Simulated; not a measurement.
Theory: DFT PBE, scalar-relativistic, plane waves, PAW. Cutoff 420 eV, Γ-centred meshes of about 0.25 Å⁻¹ or finer for metals and 0.3 Å⁻¹ for insulators (2π included), Gaussian smearing. No spin polarisation.

Temperature and zero-point effects are left out.

Two relaxed structures of B5P:

1.

```xyz
6
Lattice="4.2794 0.0000 0.0000 0.0000 4.2794 0.0000 0.0000 0.0000 4.4158" Properties=species:S:1:pos:R:3 pbc="T T T"
B     2.1397    2.1397    0.9241
B     2.1397    0.8326    2.0092
B     0.8326    2.1397    2.0092
B     2.1397    3.4468    2.0092
B     3.4468    2.1397    2.0092
P     2.1397    2.1397    3.4475
```

2.

```xyz
12
Lattice="4.2371 -2.9687 0.0000 4.2371 2.9687 0.0000 -2.9677 0.0000 4.1491" Properties=species:S:1:pos:R:3 pbc="T T T"
B     2.0650   -1.4896    3.8568
B     2.0650    1.4896    3.8568
B     3.4416    1.4896    0.2923
B     3.4416   -1.4896    0.2923
B    -1.9510    0.0000    2.7821
B     7.4575    0.0000    1.3670
B     5.0473   -1.0045    2.7568
B     0.4593    1.0045    1.3922
B     5.0473    1.0045    2.7568
B     0.4593   -1.0045    1.3922
P     2.1546    0.0000    0.4299
P     3.3520    0.0000    3.7192
```

**Question.** Which is lower in energy, and by how much?

**Answer.** Cell 1 is lower, by 48 meV/atom. Cell 1 has space group P4mm (No. 99), 13.5 Å³/atom and a gap of 0.88 eV on its mesh; cell 2 has space group C2/m (No. 12), 8.7 Å³/atom and no gap. Counting B atoms around P (those within 1.25 times the shortest such distance or 1.15 times the sum of covalent radii), cell 1 has P 5 and cell 2 has P 7. Cell 1 holds B–B nets (shortest 1.67 Å); cell 2 holds B–B bonds in all directions (shortest 1.70 Å). The lower one is the more open, so pressure narrows the difference. Even the lower one lies +0.10 eV/atom against the reference forms of the elements (uncorrected), so neither is stable at this level. In cell 1, around B on a site of symmetry 4mm lie 4 B at 1.70 Å and 1 P at 1.89 Å; B on a site of symmetry m has 2 B at 1.67–1.70 Å, 2 B at 1.85 Å and 1 P at 1.94 Å; P has 5 B at 1.89–1.94 Å. In cell 2, B on a site of symmetry 1 is surrounded by 4 B at 1.70–1.84 Å, 1 P at 1.97 Å and 1 P at 2.13 Å; B on a site of symmetry m is surrounded by 5 B at 1.70–1.84 Å and 1 P at 2.13 Å; P is surrounded by 2 B at 1.97 Å and 5 B at 2.13–2.19 Å; 1 more site not described. Both come from trial cells of a structure search.

Kohn–Sham gaps at this level usually fall short of measured ones. With atoms moved at random, cell 1 came back. Cell 2 had no clear such test and can be a saddle point.

Cell 1 is in effect a metal-free hexaboride framework: P replaces one vertex of each B octahedron, and the octahedra are joined by B–B links of 1.67 Å and B–P links of 1.89 Å. Phosphorus brings the extra valence electrons that the metal donates in divalent hexaborides, so the cage-bonding and linking orbitals can be exactly filled. This electron count probably accounts for the gap, while the empty metal site explains the large volume.

Cell 2 has the same composition and an even number of electrons per primitive cell, so its lack of a gap means that bands overlap; whether its framework is also short of bonding electrons cannot be told from these data. Most of its B–P contacts, at 2.13–2.19 Å, are too long for ordinary single bonds and suggest delocalised, multicentre bonding.

Because the energy difference is small and the volume difference large, modest compression would probably reverse the order. Favourable electron counting makes cell 1 a plausible metastable framework, not a ground state: the known boron phosphides, BP and the icosahedral subphosphide, are likely to be stronger competitors than the separate elements.

Wall times, where recorded: PBE cell relaxation (2 runs, 6 to 12 atoms), 38 s to 5.3 min each on one thread; PBE phonon run, 5.2 min on 3 threads. They ran on Intel Xeon at 2.5 GHz (Skylake/Cascade Lake). Launch command of the longest: `dft run input.yaml --threads 1 --pin off --max-ram 2560MiB --backend cpu --events-out ev --progress --plain --runs-dir out`. This isn't a like-for-like benchmark. The hosts were shared with other jobs. The program was a development build.
